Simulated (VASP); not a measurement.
# BaS in VASP: work function with PBE+D3(BJ)

Aim: the work function of BaS with PBE+D3(BJ).

All numbers are computed with VASP 6.6.1; they aren't measurements. Logs are shortened: lines on timing, memory, paths and dates and some standing lists are left out, and cuts for length are marked.

## (1) The slab as given

The cell holds a slab with vacuum, 12 atoms: a = 4.518 Å, b = 4.518 Å, c = 29.972 Å, α = 90.00°, β = 90.00°, γ = 90.00°.

The cell was built by a generator and needn't be a form met in nature.

## (2) Work function, PBE+D3(BJ)

INCAR reads:

```
SYSTEM = BaS
PREC = Accurate
ENCUT = 520
EDIFF = 1E-6
ISMEAR = 0
SIGMA = 0.03
LREAL = .FALSE.
LASPH = .TRUE.
NELM = 80
ALGO = Fast
ISIF = 2
LWAVE = .FALSE.
LCHARG = .TRUE.
LDIPOL = .TRUE.
IDIPOL = 3
DIPOL = 0.5 0.5 0.500
GGA = PE
IVDW = 12
LVHAR = .TRUE.
LVACPOTAV = .TRUE.
KPAR = 4
```

KPOINTS reads:

```
regular mesh
0
G
  6 6 1
  0 0 0
```

POSCAR reads:

```
BaS                                     
1.0
    4.5175920900      0.0000000000      0.0000000000
    0.0000000000      4.5175920900      0.0000000000
    0.0000000000      0.0000000000     29.9721000000
  Ba              S             
     6     6
Direct
     1.0000000000000000    0.0000000000000000    0.2345687128322051
     0.5000000000000000    0.5000000000000000    0.3395791162289187
     0.0000000000000000    0.0000000000000000    0.4464608195617379
     0.5000000000000000    0.5000000000000000    0.5535391804382622
     1.0000000000000000    0.0000000000000000    0.6604208837710812
     0.5000000000000000    0.5000000000000000    0.7654312871677950
     0.5000000000000000    0.5000000000000000    0.2344752373862309
     1.0000000000000000    1.0000000000000000    0.3390732801119404
     0.5000000000000000    0.5000000000000000    0.4467826559912337
     1.0000000000000000    0.0000000000000000    0.5532173440087663
     0.5000000000000000    0.5000000000000000    0.6609267198880596
     0.0000000000000000    0.0000000000000000    0.7655247626137691
```

Potentials or basis: VASP PAW PBE potentials, release 64 (Ba_sv, S).

Launch:

```sh
$ cat potpaw_PBE.64/Ba_sv/POTCAR potpaw_PBE.64/S/POTCAR > POTCAR
$ mpirun -np 4 vasp_std > vasp.out
```

OUTCAR:

```text
SYSTEM = BaS
   PREC = Accurate
   ENCUT = 520
   EDIFF = 1E-6
   ISMEAR = 0
   LREAL = .FALSE.
   LASPH = .TRUE.
   NELM = 80
   ISIF = 2
   GGA = PE
   IVDW = 12
 IVDW          = 12

 ion  position               nearest neighbor table
   1  0.000  0.000  0.235-   8 3.13   7 3.19   7 3.19   7 3.19   7 3.19   2 4.48   2 4.48   2 4.48
                             2 4.48
   2  0.500  0.500  0.340-   7 3.15   8 3.19   8 3.19   8 3.19   8 3.19   9 3.21   1 4.48   1 4.48
                             1 4.48   1 4.48   3 4.52   3 4.52   3 4.52   3 4.52
   3  0.000  0.000  0.446-   9 3.19   9 3.19   9 3.19   9 3.19  10 3.20   8 3.22   2 4.52   2 4.52
                             2 4.52   2 4.52   4 4.53   4 4.53   4 4.53   4 4.53
   4  0.500  0.500  0.554-  10 3.19  10 3.19  10 3.19  10 3.19   9 3.20  11 3.22   5 4.52   5 4.52
                             5 4.52   5 4.52   3 4.53   3 4.53   3 4.53   3 4.53
   5  0.000  0.000  0.660-  12 3.15  11 3.19  11 3.19  11 3.19  11 3.19  10 3.21   6 4.48   6 4.48
                             6 4.48   6 4.48   4 4.52   4 4.52   4 4.52   4 4.52
   6  0.500  0.500  0.765-  11 3.13  12 3.19  12 3.19  12 3.19  12 3.19   5 4.48   5 4.48   5 4.48
                             5 4.48
   7  0.500  0.500  0.234-   2 3.15   1 3.19   1 3.19   1 3.19   1 3.19
   8  0.000  0.000  0.339-   1 3.13   2 3.19   2 3.19   2 3.19   2 3.19   3 3.22
   9  0.500  0.500  0.447-   3 3.19   3 3.19   3 3.19   3 3.19   4 3.20   2 3.21
  10  0.000  0.000  0.553-   4 3.19   4 3.19   4 3.19   4 3.19   3 3.20   5 3.21
  11  0.500  0.500  0.661-   6 3.13   5 3.19   5 3.19   5 3.19   5 3.19   4 3.22
  12  0.000  0.000  0.766-   5 3.15   6 3.19   6 3.19   6 3.19   6 3.19

  LATTYP: Found a simple tetragonal cell.
 ALAT       =     4.5175920900
 C/A-ratio  =     6.6345299449

  Lattice vectors:

 A1 = (   4.5175920900,   0.0000000000,   0.0000000000)
 A2 = (   0.0000000000,   4.5175920900,   0.0000000000)
 A3 = (   0.0000000000,   0.0000000000,  29.9721000000)

Analysis of symmetry for initial positions (statically):
=====================================================================
 Subroutine PRICEL returns:
 Original cell was already a primitive cell.

 Routine SETGRP: Setting up the symmetry group for a
 simple tetragonal supercell.

 Subroutine GETGRP returns: Found 16 space group operations
 (whereof  8 operations were pure point group operations)
 out of a pool of 16 trial point group operations.

The static configuration has the point symmetry C_4v.
 The point group associated with its full space group is D_4h.

Analysis of symmetry for dynamics (positions and initial velocities):
=====================================================================
 Subroutine PRICEL returns:
 Original cell was already a primitive cell.

 Routine SETGRP: Setting up the symmetry group for a
 simple tetragonal supercell.

 Subroutine GETGRP returns: Found 16 space group operations
 (whereof  8 operations were pure point group operations)
 out of a pool of 16 trial point group operations.

The dynamic configuration has the point symmetry C_4v.
 The point group associated with its full space group is D_4h.

 Subroutine INISYM returns: Found 16 space group operations
 (whereof  8 operations are pure point group operations),
 and found     1 'primitive' translations

----------------------------------------------------------------------------------------

                                     Primitive cell

  volume of cell :     611.6897

  direct lattice vectors                    reciprocal lattice vectors
     4.517592090  0.000000000  0.000000000     0.221356860  0.000000000  0.000000000
     0.000000000  4.517592090  0.000000000     0.000000000  0.221356860  0.000000000
     0.000000000  0.000000000 29.972100000     0.000000000  0.000000000  0.033364362

  length of vectors
     4.517592090  4.517592090 29.972100000     0.221356860  0.221356860  0.033364362

  position of ions in fractional coordinates (direct lattice)
     0.000000000  0.000000000  0.234568713
     0.500000000  0.500000000  0.339579116
     0.000000000  0.000000000  0.446460820
     0.500000000  0.500000000  0.553539180
     0.000000000  0.000000000  0.660420884
     0.500000000  0.500000000  0.765431287
     0.500000000  0.500000000  0.234475237
     0.000000000  0.000000000  0.339073280
     0.500000000  0.500000000  0.446782656
     0.000000000  0.000000000  0.553217344
     0.500000000  0.500000000  0.660926720
     0.000000000  0.000000000  0.765524763

  ion indices of the primitive-cell ions
   primitive index   ion index
                 1           1
                 2           2
                 3           3
                 4           4
                 5           5
                 6           6
                 7           7
                 8           8
                 9           9
                10          10
                11          11
                12          12

----------------------------------------------------------------------------------------

 KPOINTS: regular mesh

Automatic generation of k-mesh.
 Grid dimensions read from file:
 generate k-points for:    6    6    1

 Generating k-lattice:

  Cartesian coordinates                     Fractional coordinates (reciprocal lattice)
     0.036892810  0.000000000  0.000000000     0.166666667  0.000000000  0.000000000
     0.000000000  0.036892810  0.000000000     0.000000000  0.166666667  0.000000000
     0.000000000  0.000000000  0.033364362     0.000000000  0.000000000  1.000000000

  Length of vectors
     0.036892810  0.036892810  0.033364362

  Shift w.r.t. Gamma in fractional coordinates (k-lattice)
     0.000000000  0.000000000  0.000000000

 Subroutine IBZKPT returns following result:
 ===========================================

 Found     10 irreducible k-points:

 Following reciprocal coordinates:
            Coordinates               Weight
  0.000000  0.000000  0.000000      1.000000
  0.166667  0.000000  0.000000      4.000000
  0.333333  0.000000  0.000000      4.000000
  0.500000  0.000000  0.000000      2.000000
  0.166667  0.166667  0.000000      4.000000
  0.333333  0.166667  0.000000      8.000000
  0.500000  0.166667  0.000000      4.000000
  0.333333  0.333333  0.000000      4.000000
  0.500000  0.333333  0.000000      4.000000
  0.500000  0.500000  0.000000      1.000000
   k-points           NKPTS =     10   k-points in BZ     NKDIM =     10   number of bands    NBANDS=     57
   number of dos      NEDOS =    301   number of ions     NIONS =     12
   total plane-waves  NPLWV = 290304
   dimension x,y,z NGX =    36 NGY =   36 NGZ =  224
   dimension x,y,z NGXF=    72 NGYF=   72 NGZF=  448
   ions per type =               6   6
   NGX,Y,Z   is equivalent  to a cutoff of  13.25, 13.25, 12.42 a.u.
   NGXF,Y,Z  is equivalent  to a cutoff of  26.50, 26.50, 24.85 a.u.
 SYSTEM =  BaS
   PREC   = accura    normal or accurate (medium, high low for compatibility)
   ISTART =      0    job   : 0-new  1-cont  2-samecut
   ICHARG =      2    charge: 1-file 2-atom 10-const
   ISPIN  =      1    spin polarized calculation?
   LNONCOLLINEAR =      F non collinear calculations
   LSORBIT =      F    spin-orbit coupling
   LASPH  =      T    aspherical Exc in radial PAW
   ENCUT  =  520.0 eV  38.22 Ry    6.18 a.u.   8.40  8.40 55.73*2*pi/ulx,y,z
   NELM   =     80;   NELMIN=  2; NELMDL= -5     # of ELM steps
   EDIFF  = 0.1E-05   stopping-criterion for ELM
   LREAL  =      F    real-space projection
[... 7 lines left out ...]
   TEBEG  =    0.0;   TEEND  =   0.0 temperature during run
   PSTRESS=    0.0 pullay stress
   NELECT =      96.0000    total number of electrons
   NUPDOWN=      -1.0000    fix difference up-down
   EMIN   =  10.00;   EMAX   =-10.00  energy-range for DOS
   EFERMI =   0.00;   METHOD = LEGACY
   ISMEAR =     0;   SIGMA  =   0.03  broadening in eV -4-tet -1-fermi 0-gaus
   EFERMI_NEDOS =   21; number of points for ismear=-14 and -15
   IALGO  =     68    algorithm
   IMIX   =      4    mixing-type and parameters
     AMIX     =   0.40;   BMIX     =  1.00
     AMIX_MAG =   1.60;   BMIX_MAG =  1.00
  volume/ion in A,a.u.               =      50.97       343.99
  Fermi-wavevector in a.u.,A,eV,Ry     =   0.883056  1.668734 10.609655  0.779788
  Thomas-Fermi vector in A             =   2.003771
   LORBIT       =      0    0 simple, 1 ext, 2 COOP (PROOUT), +10 PAW based schemes
   GGA     = PE    functional components
   LHFCALC =     F    Hartree Fock is set to
   AEXX    =    0.0000 exact exchange contribution
   IVDW    =    12    specifies the selected vdW correction
   LEPSILON=     F    determine dielectric tensor
   LRPA    =     F    only Hartree local field effects (RPA)
 non-spin polarized calculation
 RMM-DIIS sequential band-by-band and
 Gauss-broadening in eV      SIGMA  =   0.03
  energy-cutoff  :      520.00
  volume of cell :      611.69
 maximum number of plane-waves:     16530
 NGX is ok and might be reduce to    36
   NGX = 17   NGY = 17   NGZ =111

 number of electron      95.9999990 magnetization

 dipolmoment           0.000000      0.000000      0.000000 electrons x Angstroem

 Free energy of the ion-electron system (eV)
  ---------------------------------------------------
  ext. energy  EPLUGINS =         0.00000000
  ---------------------------------------------------
  free energy    TOTEN  =       -60.35611286 eV

  energy without entropy =      -60.35611286  energy(sigma->0) =      -60.35611286

 E-fermi :  -0.2679     XC(G=0):  -5.9095

 val. band max:       -0.4653321862   @ k =   0.0000   0.0000   0.0000
 cond. band min:       1.5199136933   @ k =   0.0000   0.0000   0.0000
 fundamental gap:      1.9852458795
 Fermi energy:        -0.2678870938

 k-point     1 :       0.0000    0.0000    0.0000
  band No.  band energies     occupation
      1     -26.9630      2.00000
      2     -26.9630      2.00000
      3     -26.7532      2.00000
      4     -26.7257      2.00000
      5     -26.6279      2.00000
      6     -26.6274      2.00000
[... 49 lines left out ...]
     56       3.1658      0.00000
     57       3.3575      0.00000

 k-point     2 :       0.1667    0.0000    0.0000
  band No.  band energies     occupation
      1     -26.9592      2.00000
      2     -26.9592      2.00000
      3     -26.7471      2.00000
      4     -26.7232      2.00000
      5     -26.6246      2.00000
      6     -26.6243      2.00000
[... 49 lines left out ...]
     56       3.6710      0.00000
     57       3.9148      0.00000

 k-point     3 :       0.3333    0.0000    0.0000
  band No.  band energies     occupation
      1     -26.9516      2.00000
      2     -26.9516      2.00000
      3     -26.7336      2.00000
      4     -26.7196      2.00000
      5     -26.6180      2.00000
      6     -26.6180      2.00000
[... 354 lines left out ...]
      1     -26.9381      2.00000
      2     -26.9381      2.00000
      3     -26.7121      2.00000
      4     -26.7121      2.00000
      5     -26.6045      2.00000
      6     -26.6045      2.00000
[... 49 lines left out ...]
     56       4.0996      0.00000
     57       5.0407      0.00000

 k-point    10 :       0.5000    0.5000    0.0000
  band No.  band energies     occupation
      1     -26.9349      2.00000
      2     -26.9349      2.00000
      3     -26.7088      2.00000
      4     -26.7088      2.00000
      5     -26.6011      2.00000
      6     -26.6011      2.00000
[... 49 lines left out ...]
     56       3.9333      0.00000
     57       4.7230      0.00000

------------------------ aborting loop because EDIFF is reached ----------------------------------------

 Edisp (eV)   -2.89322

 E8    (eV) :    -1.4434

  FORCE on cell =-STRESS in cart. coord.  units (eV):
  Direction    XX          YY          ZZ          XY          YZ          ZX
  --------------------------------------------------------------------------------------
  -------------------------------------------------------------------------------------
  Total      -1.60916    -1.60916    -0.44482     0.00000     0.00000     0.00000
  in kB      -4.21482    -4.21482    -1.16509     0.00000     0.00000     0.00000
  external pressure =       -3.20 kB  Pullay stress =        0.00 kB

 VOLUME and BASIS-vectors are now :
 -----------------------------------------------------------------------------
  energy-cutoff  :      520.00
  volume of cell :      611.69
      direct lattice vectors                 reciprocal lattice vectors
     4.517592090  0.000000000  0.000000000     0.221356860  0.000000000  0.000000000
     0.000000000  4.517592090  0.000000000     0.000000000  0.221356860  0.000000000
     0.000000000  0.000000000 29.972100000     0.000000000  0.000000000  0.033364362

 POSITION                                       TOTAL-FORCE (eV/Angst)
 -----------------------------------------------------------------------------------
      0.00000      0.00000      7.03052         0.000000      0.000000      0.007550
      2.25880      2.25880     10.17790         0.000000      0.000000      0.003754
      0.00000      0.00000     13.38137         0.000000     -0.000000      0.007276
      2.25880      2.25880     16.59073         0.000000      0.000000     -0.007276
      0.00000      0.00000     19.79420        -0.000000     -0.000000     -0.003754
      2.25880      2.25880     22.94158         0.000000     -0.000000     -0.007550
      2.25880      2.25880      7.02772         0.000000      0.000000      0.002957
      0.00000      0.00000     10.16274         0.000000      0.000000      0.009131
      2.25880      2.25880     13.39101         0.000000      0.000000      0.008342
      0.00000      0.00000     16.58109         0.000000     -0.000000     -0.008342
      2.25880      2.25880     19.80936         0.000000     -0.000000     -0.009131
      0.00000      0.00000     22.94438         0.000000     -0.000000     -0.002957
 -----------------------------------------------------------------------------------
    total drift:                                0.000000      0.000000      0.000000

  FREE ENERGIE OF THE ION-ELECTRON SYSTEM (eV)
  ---------------------------------------------------
  free  energy   TOTEN  =       -63.2493337732 eV

  energy  without entropy=      -63.2493337732  energy(sigma->0) =      -63.24933377

 vacuum level on the upper side and lower side of the slab         3.705         3.705
```

Run time: 3.3 min. Hardware: 4 MPI ranks of AMD EPYC 9R14 (Zen 4), shared host; peak memory 0.77 GiB.

What came out:

| Quantity | Value |
| --- | --- |
| Free energy | -63.2493 eV |
| Largest force | 0.009 eV/Å |
| Band gap on the k mesh | 1.99 eV, direct |
| Dispersion energy per atom | -0.241 eV |
| Ionisation potential of the upper face | 4.17 eV |

Forces on the atoms (eV/Å):
```
Ba   0.000  0.000  0.008
Ba   0.000  0.000  0.004
Ba   0.000  0.000  0.007
Ba   0.000  0.000 -0.007
Ba   0.000  0.000 -0.004
Ba   0.000  0.000 -0.008
S    0.000  0.000  0.003
S    0.000  0.000  0.009
S    0.000  0.000  0.008
S    0.000  0.000 -0.008
S    0.000  0.000 -0.009
S    0.000  0.000 -0.003
```

Caveat: spin-orbit coupling is left out, which moves the levels of the heavy elements.
